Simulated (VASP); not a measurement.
# Settings for BeTe: band structure

BeTe, F-43m (no. 216), 2 atoms in the cell. PBEsol, spin-orbit coupling; PAW potentials Te, Be (PBE set). VASP 6.6.1.

Wanted: band energies at the path's corners within 0.02 eV; smallest gap over path and mesh within 0.01 eV.

What the run is for: bands; Route: KPOINTS_OPT.

Caution: the series after EDIFF ran at its loose choice, so their scatter is partly unfinished convergence.

Band energies at the path's corners: the four highest filled and four next bands alone, counted from the valence top.

POSCAR:
```
BeTe
1.0
    0.0000000000      2.7700000000      2.7700000000
    2.7700000000      0.0000000000      2.7700000000
    2.7700000000      2.7700000000      0.0000000000
Te Be
1 1
Direct
    0.7500000000      0.7500000000      0.7500000000
    0.0000000000      0.0000000000      0.0000000000
```

The series start from Plane-wave cutoff (eV): 290; k-point mesh: 6 × 6 × 6; Electronic threshold (eV): 1e-6; Precision mode (PREC): Accurate; Bands in all (NBANDS): 32; Aspherical gradient terms in the spheres (LASPH): yes. Each series keeps the choices made before it, and each single choice may use up half of a tolerance.

## Plane-wave cutoff (eV)

| Plane-wave cutoff (eV) | Band energies at the path's corners, largest deviation (eV) | Smallest gap over path and mesh (eV) |
|---|---|---|
| 200 | 0.014 | 1.431 |
| 250 | 0.003 | 1.430 |
| 290 | 0.001 | 1.429 |
| 320 | 0.000 | 1.429 |
| 400 | 0.000 | 1.430 |
| 500 (reference) | 0.000 | 1.430 |

Chosen: 250, the loosest value from which every tighter one stays within half of the tolerance.

## k-point mesh

| k-point mesh | Band energies at the path's corners, largest deviation (eV) | Smallest gap over path and mesh (eV) |
|---|---|---|
| 2 × 2 × 2 | 0.135 | 1.308 |
| 3 × 3 × 3 | 0.041 | 1.392 |
| 4 × 4 × 4 | 0.014 | 1.418 |
| 5 × 5 × 5 | 0.005 | 1.427 |
| 6 × 6 × 6 | 0.002 | 1.430 |
| 7 × 7 × 7 | 0.001 | 1.431 |
| 9 × 9 × 9 (reference) | 0.000 | 1.432 |

Chosen: 5 × 5 × 5.

## Electronic threshold (eV)

| Electronic threshold (eV) | Band energies at the path's corners, largest deviation (eV) | Smallest gap over path and mesh (eV) |
|---|---|---|
| 0.001 | 0.003 | 1.424 |
| 0.0001 | 0.003 | 1.424 |
| 1e-5 | 0.000 | 1.427 |
| 1e-6 | 0.000 | 1.427 |
| 1e-7 (reference) | 0.000 | 1.427 |

Chosen: 0.001.

## Precision mode (PREC)

| Precision mode (PREC) | Band energies at the path's corners, largest deviation (eV) | Smallest gap over path and mesh (eV) | Time (s) |
|---|---|---|---|
| SingleN | 0.000 | 1.424 | 9.4 |
| Normal | 0.000 | 1.424 | 10 |
| Accurate (reference) | 0.000 | 1.424 | 14 |

Chosen: SingleN.

## Bands in all (NBANDS)

| Bands in all (NBANDS) | Band energies at the path's corners, largest deviation (eV) | Smallest gap over path and mesh (eV) | Time (s) |
|---|---|---|---|
| 12 | 0.025 | 1.423 | 4.6 |
| 14 | 0.002 | 1.423 | 5.0 |
| 16 | 0.001 | 1.423 | 5.2 |
| 20 | 0.001 | 1.423 | 6.0 |
| 32 | 0.001 | 1.424 | 9.4 |
| 52 (reference) | 0.000 | 1.423 | 13 |

Chosen: 14.

All of these runs have EDIFF = 0.001, as chosen above, so part of the differences may be unfinished self-consistency or another electronic state.

## Aspherical gradient terms in the spheres (LASPH)

| Aspherical gradient terms in the spheres (LASPH) | Band energies at the path's corners, largest deviation (eV) | Smallest gap over path and mesh (eV) | Time (s) |
|---|---|---|---|
| yes | 0.000 | 1.423 | 5.0 |
| no | 0.002 | 1.422 | 3.6 |

Chosen: yes; no other choice that stays within half of the tolerance saves 30 % of the time.

## All choices together

| Input | Band energies at the path's corners, largest deviation (eV) | Smallest gap over path and mesh (eV) |
|---|---|---|
| the program's defaults (naive) | 0.016 | 1.415 |
| chosen settings | 0.009 | 1.423 |
| reference settings throughout | 0.000 | 1.432 |

The tolerance is met.

## The input

INCAR:
```
GGA = PS
LSORBIT = True
MAGMOM = 0 0 0 0 0 0
LORBIT = 11
ISMEAR = 0
SIGMA = 0.03
LWAVE = False
LCHARG = False
NBANDS = 14
PREC = SingleN
LASPH = True
LREAL = False
ALGO = Normal
EDIFF = 0.001
NELM = 200
GGA_COMPAT = False
ENCUT = 250
EFERMI = MIDGAP
```

KPOINTS:
```
Automatic mesh
0
Gamma
  5 5 5
  0 0 0
```

KPOINTS_OPT:
```
path GXWKGLUWLK,UX
5
line-mode
reciprocal
 0.0000000000  0.0000000000  0.0000000000  G
 0.5000000000  0.0000000000  0.5000000000  X

 0.5000000000  0.0000000000  0.5000000000  X
 0.5000000000  0.2500000000  0.7500000000  W

 0.5000000000  0.2500000000  0.7500000000  W
 0.3750000000  0.3750000000  0.7500000000  K

 0.3750000000  0.3750000000  0.7500000000  K
 0.0000000000  0.0000000000  0.0000000000  G

 0.0000000000  0.0000000000  0.0000000000  G
 0.5000000000  0.5000000000  0.5000000000  L

 0.5000000000  0.5000000000  0.5000000000  L
 0.6250000000  0.2500000000  0.6250000000  U

 0.6250000000  0.2500000000  0.6250000000  U
 0.5000000000  0.2500000000  0.7500000000  W

 0.5000000000  0.2500000000  0.7500000000  W
 0.5000000000  0.5000000000  0.5000000000  L

 0.5000000000  0.5000000000  0.5000000000  L
 0.3750000000  0.3750000000  0.7500000000  K

 0.6250000000  0.2500000000  0.6250000000  U
 0.5000000000  0.0000000000  0.5000000000  X
```

Commands:
```
cat potpaw_PBE.64/Te/POTCAR potpaw_PBE.64/Be/POTCAR > POTCAR
mpirun -np 1 vasp_ncl > vasp.out
```

Limits: PBEsol gaps are mostly well below measured ones; 5 points a segment give these numbers, but are too few to draw the bands.

The chosen input took VASP 6.6.1 5.0 s on 1 core (Intel Xeon 6975P-C (Granite Rapids)), a shared host.

## An input that fails: mixing far too strong

What the run shows: internal error in RAD_INT: RHOPS /= RHOAE If you are not a developer, you should not encounter this problem. Please submit a bug report.

Changes against the starting input:
```
- NELM = 200
+ NELM = 74
+ IMIX = 1
+ AMIX = 1.5
+ BMIX = 0.0001
```
